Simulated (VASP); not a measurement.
Here is a VASP 6.6.1 calculation.

The input INCAR:

```
ALGO = Normal ; EDIFF = 1E-6
ENCUT = 520 ; GGA = PE
ISIF = 2 ; ISMEAR = 0
IVDW = 12 ; LASPH = True
LCHARG = False ; LREAL = False
LWAVE = False ; NBANDS = 30
NELM = 100 ; PREC = Accurate
SIGMA = 0.1
```

File KPOINTS:

```
k-points
0
Gamma
  6 6 1
```

The input POSCAR:

```
CaSi2Se4
1.0
    2.9242284272      0.0000000000      0.0000000000
    0.0000000000      2.9242284272      0.0000000000
    0.0000000000      0.0000000000     18.1797997647
Ca Si Se
1 2 4
Direct
    0.5000000000      0.5000000000      0.0000000000
    0.0000000000      0.0000000000      0.7268758038
    0.0000000000      0.0000000000      0.2731241962
    0.0000000000      0.0000000000      0.8874955664
    0.0000000000      0.0000000000      0.5942741634
    0.0000000000      0.0000000000      0.4057258366
    0.0000000000      0.0000000000      0.1125044336
```

Potentials or basis: VASP PAW PBE potentials, release 64 (Ca_sv, Si, Se).

The run is started by

```bash
$ cat potpaw_PBE.64/Ca_sv/POTCAR potpaw_PBE.64/Si/POTCAR potpaw_PBE.64/Se/POTCAR > POTCAR
$ mpirun -np 1 vasp_std > vasp.out
```

Q: Predict the pressure.

A: -0.1 GPa.

Q: Predict the largest force.

A: 0.039 eV/Å.

Q: Estimate the band gap on the k mesh.

A: None (metal or under the smearing width).

Stress tensor (GPa, compression positive):
```
-0.07  0.00  0.00
 0.00 -0.07  0.00
 0.00  0.00 -0.17
```

Caveat: pairwise dispersion overbinds metals, which lowers pressure and volume.

Run time: the PBE+D3(BJ) single point behind this (7 atoms in its input) took 45 s of wall time on one MPI rank of Intel Xeon Platinum 8488C (Sapphire Rapids). The host was shared with other jobs.
